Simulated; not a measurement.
Computed with DFT PBE, scalar-relativistic, plane waves, PAW. Settings: cutoff 420 eV, Γ-centred meshes spaced at most about 0.3 Å⁻¹, and about 0.25 Å⁻¹ or finer for metals (2π included), Gaussian smearing. No spin polarisation.

Temperature and zero-point effects are left out.

Two relaxed structures of GaBiSe4:

A.

```yaml
crystal:
  lattice:
    - [-2.96700, 2.96700, 5.40935]
    - [2.96700, -2.96700, 5.40935]
    - [2.96700, 2.96700, -5.40935]
  atoms:
    - { symbol: Ga, position: [0.00000, 0.00000, 0.00000] }
    - { symbol: Bi, position: [0.25000, 0.75000, 0.50000] }
    - { symbol: Se, position: [0.13003, 0.15418, 0.50550] }
    - { symbol: Se, position: [0.64868, 0.62452, 0.49450] }
    - { symbol: Se, position: [0.37548, 0.86998, 0.02416] }
    - { symbol: Se, position: [0.84582, 0.35132, 0.97584] }
```

B.

```yaml
crystal:
  lattice:
    - [5.62300, 0.00000, 0.00000]
    - [0.00000, 4.21893, 0.00000]
    - [-2.18458, 0.00000, 7.05167]
  atoms:
    - { symbol: Ga, position: [0.00000, 0.00000, 0.00000] }
    - { symbol: Bi, position: [0.00000, 0.50000, 0.50000] }
    - { symbol: Se, position: [0.27951, 0.50000, 0.92204] }
    - { symbol: Se, position: [0.72049, 0.50000, 0.07796] }
    - { symbol: Se, position: [0.75446, 0.00000, 0.66371] }
    - { symbol: Se, position: [0.24554, 0.00000, 0.33629] }
```

Question: Which form is favoured at zero pressure, and by what margin per atom?

Answer: B is lower, by 86 meV/atom. A has space group I-4 (No. 82), 31.7 Å³/atom and a gap of 0.07 eV on its mesh; B has space group P2/m (No. 10), 27.9 Å³/atom and no gap. Counting Se atoms around Bi and Ga (those within 1.25 times the shortest such distance or 1.15 times the sum of covalent radii; a plus sign parts nearer from farther groups), A has Ga 4, Bi 4 and B has Ga 2+4, Bi 6. B holds Se–Se pairs (shortest 2.41 Å); in A the shortest Se–Se distance is 3.79 Å. The denser one is the lower, and pressure would at first widen the difference. In A, Ga has 4 Se at 2.44 Å; Bi is surrounded by 4 Se at 2.67 Å; Se has 1 Ga at 2.44 Å and 1 Bi at 2.67 Å. In B, Ga is surrounded by 2 Se at 2.46 Å and 4 Se at 2.79 Å; Bi has 6 Se at 2.97–3.05 Å; Se on its first site has 1 Se at 2.41 Å, 2 Ga at 2.79 Å and 1 Bi at 3.05 Å; 1 more site not described. Both come from invented guesses. The lowest form computed isn't among them: it has space group P2/c (No. 13), 33.6 Å³/atom and lies 24 meV/atom below the best shown.

These runs have no spin–orbit coupling, which can matter for Bi. Cells relaxed within their symmetry can be saddle points. Some structure types and database cells were kept out of the candidates from the start, so a known form may be missing.
